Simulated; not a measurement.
PbS built on the h-MgO prototype at its r2SCAN geometry, run in a PAW code at 4 levels of theory. Values at 0 K without nuclear motion; spin polarisation is off, and the phase may be a hypothetical one.

The LDA input:
```yaml
crystal:
  lattice:
    - [4.9970879552, 0.0, 0.0]
    - [-2.4985439776, 4.3276051142, 0.0]
    - [0.0, 0.0, 5.9970707136]
  atoms:
    - { symbol: Pb, position: [0.3333333333, 0.6666666667, 0.25] }
    - { symbol: Pb, position: [0.6666666667, 0.3333333333, 0.75] }
    - { symbol: S, position: [0.6666666667, 0.3333333333, 0.25] }
    - { symbol: S, position: [0.3333333333, 0.6666666667, 0.75] }
kpoints:
  mp_grid: { grid: [6, 6, 4] }
  band_path:
    path:
      - [0.0, 0.0, 0.0]
      - [0.5, 0.0, 0.0]
      - [0.3333333333, 0.3333333333, 0.0]
      - [0.0, 0.0, 0.5]
      - [0.5, 0.0, 0.5]
      - [0.3333333333, 0.3333333333, 0.5]
    npoints: 1
hamiltonian:
  xc: lda
scf:
  occupations: { method: fixed }
  n_extra_bands: 5
output:
  forces: true
  stress: true
  eigenvalues: true
```

Main results, then, where recorded, the levels near the gap in eV from the Fermi energy (columns number the bands from 0), one row a point of the path (Γ, M, K, A, L, H):
```
Crystal: 4 atoms, lattice volume = 129.689 Å³
Symmetry: 24 space group operations
Space group: P63/mmc (ITA 194)
```
```
Basis set: ecut = 420 eV, 2523 PW (Γ)
k-points: 21 of 144
SCF converged after 6 iterations
Free energy (F): -24945.265737 eV
Fermi energy:    5.495416 eV
--- Stress (GPa, compression-positive) ---
       -2.643839       0.000000       0.000000
        0.000000      -2.643839       0.000000
        0.000000       0.000000      -2.853079
  P = ⅓ Tr σ = -2.7136 GPa (-27.136 kbar)
```
```tsv
band_17	band_18	band_19	band_20	band_21	band_22
-1.873	-1.844	-1.844	1.901	1.901	3.283
-2.236	-2.143	-0.724	2.859	2.974	4.051
-2.619	-0.570	-0.570	2.683	2.683	3.873
-2.438	-1.316	-1.316	2.217	2.217	2.217
-1.875	-0.653	-0.653	1.485	1.485	2.979
-1.377	0.000	0.000	1.279	1.279	2.673
```

The LDA gap is direct at H: 1.28 eV.

Problem. Another run on the same cell gave
```
Basis set: ecut = 420 eV, 2523 PW (Γ)
k-points: 21 of 144
hybrid outer 1: dexx = +1.115e-2 eV, tail = 3.21e-5 eV
hybrid outer 2: dexx = +2.032e-7 eV, tail = 2.93e-8 eV, Δε = 2.13e-3 eV
hybrid SCF converged: 2 outer / 10 inner (+3 warm-up)
Free energy (F): -25627.003450 eV
Fermi energy:    5.520296 eV
--- Stress (GPa, compression-positive) ---
        0.037326       0.000000       0.000000
        0.000000       0.037326       0.000000
        0.000000       0.000000      -0.141749
  P = ⅓ Tr σ = -0.0224 GPa (-0.224 kbar)
```
```tsv
band_17	band_18	band_19	band_20	band_21	band_22
-2.230	-2.224	-2.224	2.584	2.584	4.023
-2.626	-2.263	-0.821	3.620	3.701	4.845
-3.024	-0.659	-0.659	3.441	3.441	4.670
-2.836	-1.483	-1.483	2.888	2.888	2.888
-2.166	-0.694	-0.694	2.143	2.143	3.699
-1.720	0.000	0.000	1.960	1.960	3.402
```
Which level of theory gave it?

Solution. It is HSE06, judged by the exchange loop and the size of the gap (a near hybrid could fit too), on 6×6×4; the blocks that differ from the first input, but for the band path:
```yaml
hamiltonian:
  xc: hse06
```
HSE06 gives a direct gap of 1.96 eV at H. The mean stress, 0.0 GPa, is small, and the program warns that its thresholds are loose for a hybrid's stress.

DDH-PBE0. Against the first input these blocks differ (the band path and keys that only write files left aside):
```yaml
crystal:
  # lattice and atoms as above
  host: atoms
hamiltonian:
  xc:
    exchange: pbe
    correlation: pbe
    exx: { coeff: inverse_dielectric }
```

```
ε∞ on k-mesh 6×6×4 of a primitive cell: xx 7.6180, yy 7.6180, zz 12.7493; 3/Tr ε∞, of that cell with its empty space = 0.10719880380732387
Basis set: ecut = 420 eV, 2523 PW (Γ)
k-points: 21 of 144
hybrid outer 1: dexx = +1.516e-3 eV, tail = 2.17e-6 eV
hybrid outer 2: dexx = +2.218e-8 eV, tail = 9.82e-9 eV, Δε = 5.30e-4 eV
hybrid SCF converged: 2 outer / 9 inner (+4 warm-up)
Free energy (F): -25619.850605 eV
Fermi energy:    5.570605 eV
--- Stress (GPa, compression-positive) ---
        0.421439       0.000000       0.000000
        0.000000       0.421439       0.000000
        0.000000       0.000000       0.430893
  P = ⅓ Tr σ = 0.4246 GPa (4.246 kbar)
```
```tsv
band_17	band_18	band_19	band_20	band_21	band_22
-2.072	-2.053	-2.053	2.532	2.532	3.923
-2.449	-2.195	-0.783	3.530	3.636	4.751
-2.835	-0.621	-0.621	3.342	3.342	4.609
-2.647	-1.400	-1.400	2.833	2.833	2.833
-2.025	-0.672	-0.672	2.099	2.099	3.625
-1.563	0.000	0.000	1.905	1.905	3.313
```

The DDH-PBE0 gap is direct at H: 1.91 eV. The mean stress, +0.4 GPa, is small, and the program warns that its thresholds are loose for a hybrid's stress.

Problem. In the first input these blocks are replaced (the band path and keys that only write files left aside):
```yaml
hamiltonian:
  xc: pbe0
```
What comes out?

Solution.
```
Basis set: ecut = 420 eV, 2523 PW (Γ)
k-points: 21 of 144
hybrid outer 1: dexx = +1.825e-2 eV, tail = 4.44e-5 eV
hybrid outer 2: dexx = +1.255e-6 eV, tail = 2.15e-8 eV, Δε = 2.55e-3 eV
hybrid SCF converged: 2 outer / 11 inner (+3 warm-up)
Free energy (F): -25621.278085 eV
Fermi energy:    5.209601 eV
--- Stress (GPa, compression-positive) ---
        0.042625       0.000000       0.000000
        0.000000       0.042625       0.000000
        0.000000       0.000000      -0.142429
  P = ⅓ Tr σ = -0.0191 GPa (-0.191 kbar)
```
```tsv
band_17	band_18	band_19	band_20	band_21	band_22
-2.302	-2.282	-2.282	3.235	3.235	4.691
-2.697	-2.330	-0.856	4.278	4.367	5.516
-3.105	-0.681	-0.681	4.081	4.081	5.341
-2.900	-1.519	-1.519	3.540	3.540	3.540
-2.221	-0.715	-0.715	2.775	2.775	4.355
-1.757	0.000	0.000	2.585	2.585	4.037
```
The PBE0 gap is direct at H: 2.58 eV. The mean stress, 0.0 GPa, is small, and the program warns that its thresholds are loose for a hybrid's stress.

Totals of different functionals can't be compared.

Spin-orbit coupling is left out; in compounds of Pb, Bi, Tl or Hg it can lower a gap by up to about 1 eV, split its edges or invert the bands.

The meshes of the hybrids are coarse, so their gaps aren't converged to the digits shown.

Run times: 8 timed runs behind this (inputs of 4 atoms) took 3.3 s to 6.5 min of wall time each (median 75 s), on 2 threads (processor not recorded). Among them: LDA single point, 3.3 s; PBE band structure, 8.7 s; r2SCAN relaxation, 26 s; PBE relaxation, 30 s; PBE0 single point, 6.1 min; HSE06 single point, 6.5 min. The times give a sense of scale, and aren't a controlled comparison. The program was a development build.
